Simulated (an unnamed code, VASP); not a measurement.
# One calculation of Sr, two programs

File POSCAR:

```
Sr
1.0
    2.3076229126      1.3323067098      2.9799007110
   -2.3076229126      1.3323067098      2.9799007110
    0.0000000000     -2.6646134195      2.9799007110
Sr
1
Direct
    0.0000000000      0.0000000000      0.0000000000
```

INCAR.step1

```
PREC = Accurate
ENCUT = 520
ISMEAR = 0
SIGMA = 0.1
LREAL = False
LASPH = True
NELM = 100
NBANDS = 11
GGA = PE
ALGO = Normal
EDIFF = 1E-4
LWAVE = True
LCHARG = False
```

Contents of INCAR.step2:

```
PREC = Accurate
ENCUT = 520
EDIFF = 1E-6
ISMEAR = 0
SIGMA = 0.1
LREAL = False
LASPH = True
NELM = 100
ALGO = Normal
ISIF = 2
LWAVE = False
LCHARG = True
METAGGA = R2SCAN
LMIXTAU = True
LELF = True
LVHAR = True
NBANDS = 11
ISTART = 1
```

File KPOINTS:

```
regular mesh
0
Gamma
  6 6 6
```

Input for the unnamed code:

```yaml
crystal:
  lattice:
    - [2.3076229126, 1.3323067098, 2.979900711]
    - [-2.3076229126, 1.3323067098, 2.979900711]
    - [0.0, -2.6646134195, 2.979900711]
  atoms:
    - { symbol: Sr, position: [0.0, 0.0, 0.0] }
basis:
  ecutwfc: 500
kpoints:
  mp_grid: { grid: [6, 6, 6] }
hamiltonian:
  xc: r2scan
scf:
  occupations: { method: gaussian, width: 0.1 }
  lower_state_search: "off"
output:
  forces: true
  stress: true
  eigenvalues: true
```

Alike in both runs: task single point; functional r2SCAN; k mesh 6 × 6 × 6; occupations gaussian, width 0.1 eV; no spin polarisation.

|  | VASP | unnamed code |
| --- | --- | --- |
| version | VASP 6.6.1 | unnamed code |
| potentials or method | VASP PAW PBE potentials, release 64 (Sr_sv) | scalar-relativistic, plane waves, PAW |
| plane-wave cutoff (eV) | 520 | 500 |
| valence electrons in the cell | 10 | 10 |

```csv
,VASP,unnamed code,unnamed code less VASP
gap on the k mesh at the Fermi level (eV),none,none,-
pressure (GPa),0.4,0.4,0.00
largest component of the traceless stress (GPa),2.28,2.28,-0.003
```

A gap of «none» marks a metal or a gap that the smearing closes. With one functional, cell and mesh, what is left measures potentials, basis and numerics.

Caveats: the PAW data sets were made with another functional, which shifts forces and pressure a little (VASP).
